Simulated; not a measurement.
All numbers below come from an electronic-structure code, DFT PBE, scalar-relativistic, plane waves, PAW. Settings: cutoff 420 eV, Γ-centred meshes spaced at most about 0.3 Å⁻¹, and about 0.25 Å⁻¹ or finer for metals (2π included), Gaussian smearing. No spin polarisation.

These are static total energies at zero pressure.

Two forms of TaC6N were relaxed alike.

1.

```yaml
crystal:
  lattice:
    - [2.60525, 0.00000, 0.00000]
    - [-1.29954, 2.25803, 0.00000]
    - [-0.94106, -0.79018, 15.71314]
  atoms:
    - { symbol: Ta, position: [0.72325, 0.89518, 0.99458] }
    - { symbol: C, position: [0.63990, 0.84546, 0.84438] }
    - { symbol: C, position: [0.97543, 0.51380, 0.84880] }
    - { symbol: C, position: [0.33383, 0.61859, 0.57397] }
    - { symbol: C, position: [0.00048, 0.95194, 0.57395] }
    - { symbol: C, position: [0.94421, 0.96223, 0.29880] }
    - { symbol: C, position: [0.61091, 0.29549, 0.29882] }
    - { symbol: N, position: [0.10534, 0.58397, 0.07469] }
```

2.

```yaml
crystal:
  lattice:
    - [2.61211, 0.00000, 0.00000]
    - [-1.30605, 2.26215, 0.00000]
    - [0.00000, 0.00000, 14.99585]
  atoms:
    - { symbol: Ta, position: [0.00000, 0.00000, 0.99170] }
    - { symbol: C, position: [0.33333, 0.66667, 0.84640] }
    - { symbol: C, position: [0.66667, 0.33333, 0.84652] }
    - { symbol: C, position: [0.33333, 0.66667, 0.57918] }
    - { symbol: C, position: [0.00000, 0.00000, 0.57918] }
    - { symbol: C, position: [0.00000, 0.00000, 0.29497] }
    - { symbol: C, position: [0.66667, 0.33333, 0.29495] }
    - { symbol: N, position: [0.33333, 0.66667, 0.07508] }
```

Problem. Which form is favoured at zero pressure, and by what margin per atom?

Solution. Cell 1 is lower, by 40 meV/atom. Cell 1 has space group P1 (No. 1), 11.6 Å³/atom and no gap on its mesh; cell 2 has space group P3m1 (No. 156), 11.1 Å³/atom and no gap. Counting C or N atoms around Ta (for each partner element, those within 1.25 times its shortest distance or 1.15 times the sum of covalent radii, where it is the nearest in units of that sum or under 1.3; a plus sign parts groups by distance over the sum of covalent radii), cell 1 has Ta 3+1+3 and cell 2 has Ta 3+6. Cell 1 and cell 2 both hold C–C nets. Even the lower one lies +0.50 eV/atom against the reference forms of the elements (uncorrected), so neither is stable at this level. In cell 1, around Ta lie 3 N at 1.95–1.98 Å, 1 C at 2.36 Å, 6 Ta at 2.61 Å and 3 C at 2.73–2.74 Å; C on its first site has 3 C at 1.50–1.51 Å and 1 Ta at 2.36 Å; N has 3 Ta at 1.95–1.98 Å; 5 more sites not described. In cell 2, Ta is surrounded by 3 N at 1.96 Å, 6 Ta at 2.61 Å and 6 C at 2.65 Å; C on its first site has 3 C at 1.51 Å, 6 C at 2.61 Å and 3 Ta at 2.65 Å; around N lie 3 Ta at 1.96 Å; 5 more sites not described. Origin: cell 1, invented, then shaken at random and relaxed again; cell 2, invented. The lowest form computed isn't among them: it has space group P-3m1 (No. 164), 12.2 Å³/atom and lies 42 meV/atom below the best shown.

No dispersion correction is applied, so the spacing and binding between layers, chains or molecules are poorly described (P1, P3m1), and this can change margins and order among such cells. These runs have no spin–orbit coupling, which can matter for Ta. Cells relaxed within their symmetry can be saddle points. Some candidate types were left out of the draw beforehand, so a known form may be missing.
